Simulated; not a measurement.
A trial structure of SnBi5O2 was built thus: random cell by space group and Wyckoff sites (P6mm, No. 183). The dimensions are guesses.

Space group P6mm (No. 183). a = 5.847 Å, b = 5.847 Å, c = 8.196 Å, α = 90.00°, β = 90.00°, γ = 120.00°
```csv
atom,site,symmetry,x,y,z
Sn,1a,6mm,0.0000,0.0000,0.8922
Bi,2b,3m.,0.3333,0.6667,0.5191
Bi,3c,2mm,0.5000,0.0000,0.9319
O,2b,3m.,0.3333,0.6667,0.0038
```

Computed with DFT PBE, scalar-relativistic, plane waves, PAW. Cutoff 420 eV, Gaussian smearing, Γ-centred meshes. Cell and atoms relax first on a coarse mesh, the cell is then made exact in the group found at 0.06 to 0.08 Å, and last on a converged mesh; the steps can't lower the symmetry of their start. No spin polarisation.

A guess keeps its type if space group and coordination stay and the shape of the cell changes little (axis ratios within about 15 %, angles within 6°); the volume may change.

Question: Does it keep its structure type, or change into something else?

Answer: It doesn't keep its type. The symmetry stays P6mm (No. 183). The volume per atom grows by 2.7 %, from 30.3 to 31.1 Å³. The shortest distance goes from 1.79 Å (Bi–O) to 2.22 Å (Bi–O). The ratio c/a of the conventional cell changes by a factor of 0.78. Counting neighbours within 15 % of an atom's shortest distance, the start has Bi 2/6, O 3, Sn 6 and the end Bi 1/2, O 4, Sn 12. In detail, at the end around Sn lie 6 Bi at 3.53 Å and 6 Bi at 4.02 Å; Bi on a site of symmetry 3m is surrounded by 1 O at 2.22 Å, 6 Bi at 3.59–3.70 Å and 3 Sn at 4.02 Å; O has 1 Bi at 2.22 Å and 3 Bi at 2.52 Å; 1 more site not described.

```cif
data_structure
_symmetry_space_group_name_H-M 'P 1'
_symmetry_Int_Tables_number 1
_cell_length_a 6.4004
_cell_length_b 6.4004
_cell_length_c 7.0233
_cell_angle_alpha 90.000
_cell_angle_beta 90.000
_cell_angle_gamma 120.000
_cell_volume 249.17
loop_
_atom_site_label
_atom_site_type_symbol
_atom_site_fract_x
_atom_site_fract_y
_atom_site_fract_z
_atom_site_occupancy
Sn1 Sn 0.00000 0.00000 0.70388 1
Bi1 Bi 0.33333 0.66667 0.47807 1
Bi2 Bi 0.66667 0.33333 0.47807 1
Bi3 Bi 0.50000 0.00000 0.91701 1
Bi4 Bi 0.00000 0.50000 0.91701 1
Bi5 Bi 0.50000 0.50000 0.91701 1
O1 O 0.33333 0.66667 0.16142 1
O2 O 0.66667 0.33333 0.16142 1
```

The zero of energy is the elements' standard structures at the same level (O₂ as a molecule); no fitted shifts are applied. The references include grey tin.

Question: At what energy does it end?

Answer: −0.08 eV/atom.

The last run used a 6×6×6 mesh for its 8-atom cell and Gaussian smearing of 0.10 eV. Spin–orbit coupling, which can matter for Bi, is left out. An odd number of electrons in the primitive cell allows no gap without spin; a larger cell or a magnetic state could open one. A structure relaxed within its symmetry needn't be a true minimum. Another cell of the same search, in C2, lies 147 meV/atom lower, so this cell isn't the stable form at this level.

In counts of neighbours, a slash parts the counts of unlike sites.

Timing: 4 of the runs behind this (PBE cell relaxation; inputs of 8 atoms) needed 55 s to 5.9 min of wall time each, on one thread of Intel Xeon 6975P-C (Granite Rapids). Launch command: `dft run input.yaml --threads 1 --pin off --max-ram 2560MiB --backend cpu --events-out ev --progress --plain --runs-dir out`. The hosts were shared with other jobs. The program was a development build.
